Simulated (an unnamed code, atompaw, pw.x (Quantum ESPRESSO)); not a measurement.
pw.x on sc Ta: one setting changed

Potential: PAW, atompaw 4.2.0.5, PBE; core [Kr] 4d10 4f14, reference 5s2 5p6 5d3.5 6s1.5 6p0; waves: 5s (bound): rc 1.50 bohr; 6s (bound): rc 3.00 bohr; 5p (bound): rc 2.00 bohr; 6p (bound, empty): rc 3.00 bohr; 5d (bound): rc 3.00 bohr; 5d channel at 4.55 Ry: rc 3.00 bohr; local part: troulliermartins scheme with l = 3 at 0 Ry, radius 2.55 bohr; core correction: smooth core density matched at 2.60 bohr; augmentation: gaussian compensation charge, radius 2.85 bohr; PAW radius 3.00 bohr; waves and projectors: custom polynom gramschmidtortho.

The reference run (k-mesh 12³, cutoffs 45/450 Ry, Fermi–Dirac 0.01 Ry, mixing_beta 0.4, conv_thr 1e-9, no spin) gives 0.97 GPa at 20.376 Å³/atom, where all-electron LAPW gives 1.79 GPa. This run, with its own iteration cap, changes tot_charge to -2, a wrong or extreme entry chosen on purpose.

```
&control
  calculation='scf', prefix='x', pseudo_dir='./', outdir='./tmp', tstress=.true., disk_io='none'
/
&system
  ibrav=0, nat=1, ntyp=1, ecutwfc=45, ecutrho=450, nbnd=14,
  occupations='smearing', smearing='fd', degauss=0.01, tot_charge=-2
/
&electrons
  conv_thr=1e-09, mixing_beta=0.4, electron_maxstep=70
/
ATOMIC_SPECIES
Ta 1.0 Ta.UPF
CELL_PARAMETERS angstrom
  2.73132247 0.00000000 0.00000000
  0.00000000 2.73132247 0.00000000
  0.00000000 0.00000000 2.73132247
ATOMIC_POSITIONS crystal
Ta 0.0000 0.0000 0.0000
K_POINTS automatic
12 12 12 0 0 0
```

```bash
pw.x < Ta.scf.in > Ta.scf.out
```

Q: How does the run end?

A: It converges in 14 iterations; the free energy moves by +33.15 eV/atom and the pressure by +303.43 GPa. The cell is charged against a uniform background, so energy and pressure depend on the zero of the potential and are not those of the crystal.

```
Message from routine setup:
     using ibrav=0 with symmetry is DISCOURAGED, use correct ibrav instead
     lattice parameter (alat)  =       5.1615  a.u.
     unit-cell volume          =     137.5041 (a.u.)^3
     number of electrons       =        15.00
     number of Kohn-Sham states=           14
     kinetic-energy cutoff     =      45.0000  Ry
     charge density cutoff     =     450.0000  Ry
     scf convergence threshold =      1.0E-09
     Exchange-correlation= SLA PW PBX PBC
     number of k points=    84  Fermi-Dirac smearing, width (Ry)=  0.0100
     iteration #  1     ecut=    45.00 Ry     beta= 0.40
     total energy              =    -724.41955646 Ry
     estimated scf accuracy    <       2.33636266 Ry
     iteration #  2     ecut=    45.00 Ry     beta= 0.40
     total energy              =    -724.55141863 Ry
     estimated scf accuracy    <       0.15006331 Ry
     iteration #  3     ecut=    45.00 Ry     beta= 0.40
     total energy              =    -724.62792728 Ry
     estimated scf accuracy    <       0.02073286 Ry
     [... 8 iterations left out ...]
     iteration # 12     ecut=    45.00 Ry     beta= 0.40
     total energy              =    -724.63713002 Ry
     estimated scf accuracy    <          5.5E-09 Ry
     iteration # 13     ecut=    45.00 Ry     beta= 0.40
     total energy              =    -724.63713003 Ry
     estimated scf accuracy    <          1.2E-09 Ry
     iteration # 14     ecut=    45.00 Ry     beta= 0.40
     the Fermi energy is    17.3957 ev
!    total energy              =    -724.63713002 Ry
     estimated scf accuracy    <          3.1E-10 Ry
     smearing contrib. (-TS)   =      -0.00528282 Ry
     convergence has been achieved in  14 iterations
          total   stress  (Ry/bohr**3)                   (kbar)     P=     3043.97
     Message from routine punch:
     Nothing written, as per user request (disk_io='none')
```

The run took about 17 s on one core of a shared host (AMD EPYC 9R14, 96 threads, 740 GiB, load 26).

Quantum ESPRESSO was version 7.5.
